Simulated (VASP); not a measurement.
IrO2, 3 atoms in the cell. Symmetry: P-3m1, No. 164, trigonal system. The conventional cell has a = 3.147 Å, b = 3.147 Å, c = 5.113 Å, α = 90.00°, β = 90.00°, γ = 120.00°. Around Ir (site symmetry -3m) lie 6 O at 2.02 Å. Around O (site symmetry 3m) lie 3 Ir at 2.02 Å. The cell was built by a generator and needn't be a form met in nature.

```yaml
Program: VASP 6.6.1
Task: density of states
Functional: PBE
Potentials_or_basis: VASP PAW PBE potentials, release 64 (Ir, O)
Cutoff: 520 eV
k_mesh: 10 × 10 × 5
Occupations: gaussian, width 0.02 eV
Spin: no spin polarisation
k_mesh_for_the_DOS: 15 × 15 × 8
Occupations_for_the_DOS: tetrahedron
Further_INCAR_settings: ALGO = Normal; EDIFF = 1e-06; NBANDS = 18
```

Potentials or basis: VASP PAW PBE potentials, release 64 (Ir, O).

Run with:

```console
$ cat potpaw_PBE.64/Ir/POTCAR potpaw_PBE.64/O/POTCAR > POTCAR
$ cp INCAR.step1 INCAR
$ cp KPOINTS.step1 KPOINTS
$ mpirun -np 1 vasp_std > vasp.out
$ cp INCAR.step2 INCAR
$ cp KPOINTS.step2 KPOINTS
$ mpirun -np 1 vasp_std > vasp.out
```

Hardware: 1 thread of Intel(R) Xeon(R) 6975P-C (Granite Rapids), with other jobs on the host.

**Question.** How long does it take, and how much memory?

**Answer.** Run time: 84 s on 1 thread of Intel(R) Xeon(R) 6975P-C (Granite Rapids), with other jobs on the host, peak memory 0.44 GiB. Counts: scf iterations 8, k points 488.
